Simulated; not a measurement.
Clusters are cut from relaxed bulk SiC (F-43m, 10.50 Å³/atom, gap on the mesh 1.37 eV) and relaxed in a periodic box with vacuum; the excess energy counts from that bulk. Caps count from half an H2 molecule.

All numbers below come from an electronic-structure code, DFT PBE, scalar-relativistic, plane waves, PAW.

Cutoff 420 eV, Gaussian smearing of 0.05 eV, energies at zero smearing, symmetry of each start kept, no spin polarisation.

```json
{"start": "C3Si3H12, sphere cut", "atoms": "18", "k mesh": "1×1×1", "excess energy (eV per host atom)": "-0.136", "gap on the mesh (eV)": "6.07", "highest filled level or Fermi level under vacuum (eV)": "6.98"}
{"start": "Si4C4H16, sphere cut", "atoms": "24", "k mesh": "1×1×1", "excess energy (eV per host atom)": "-0.144", "gap on the mesh (eV)": "5.97", "highest filled level or Fermi level under vacuum (eV)": "6.95"}
{"start": "C5Si5H18, sphere cut", "atoms": "28", "k mesh": "1×1×1", "excess energy (eV per host atom)": "-0.119", "gap on the mesh (eV)": "5.92", "highest filled level or Fermi level under vacuum (eV)": "6.88"}
```

Each run keeps its start's symmetry and one magnetic start, so lower states can exist.

Cost: 3 runs of about 4.3 core-minutes in all, on Arm Neoverse V2 (shared hosts).